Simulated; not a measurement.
## Notes on ThSb

```
CELL_PARAMETERS angstrom
5.22931 0.00000 0.00000
0.00000 5.22931 0.00000
0.00000 0.00000 4.38767
ATOMIC_POSITIONS crystal
Th 0.00000 0.50000 0.50000
Th 0.50000 0.00000 0.50000
Sb 0.00000 0.00000 0.00000
Sb 0.50000 0.50000 0.00000
```

Single point with PBE, no spin polarisation. Cutoff 420 eV, PAW datasets, 7×7×8 Γ-centred k mesh, fermi-dirac filling (width 0.1 eV).

Question: Metal or insulator?

Answer: It is a metal, with about 4.8 states/eV a cell as the mean within 0.25 eV of the Fermi level, mostly Th d (49 %), Sb p (25 %) and Th f (18 %).

Question: What do density and ELF say about some of the short contacts?

Answer: Th–Sb at 3.41 Å: least valence density 0.17 e/Å³ and ELF 0.28 there. Th–Th at 3.70 Å: least valence density 0.15 e/Å³ and ELF 0.32 there. Sb–Sb at 3.70 Å: least valence density 0.12 e/Å³ and ELF 0.24 there. These are pseudo-fields; inside the PAW spheres they differ from the all-electron ones.

Question: Is it stable against the elements?

Answer: -0.68 eV an atom against the elements' usual phases (free molecules for gases, crystals otherwise, with no correction for O₂ or N₂), so it is bound against them; other compounds may still compete. Relaxing would lower it.

Question: Are the atoms at rest?

Answer: The forces vanish by the symmetry of the sites.

Question: What does the stress say?

Answer: The pressure is -3.0 GPa (compression positive), so with the atoms held at these fractions the cell would first shrink. The principal stresses -9.7, 0.3, 0.3 GPa differ, so its shape would change too.

Origin: a known structure type with other elements, at an estimated volume, so it need not be a known compound. Caveats: many states at the Fermi level without spin polarisation, so a magnetic state may lie lower.

Cost: the run behind this (4 atoms in its input) took 38 s of wall time on one thread (processor not recorded). The program was a development build.
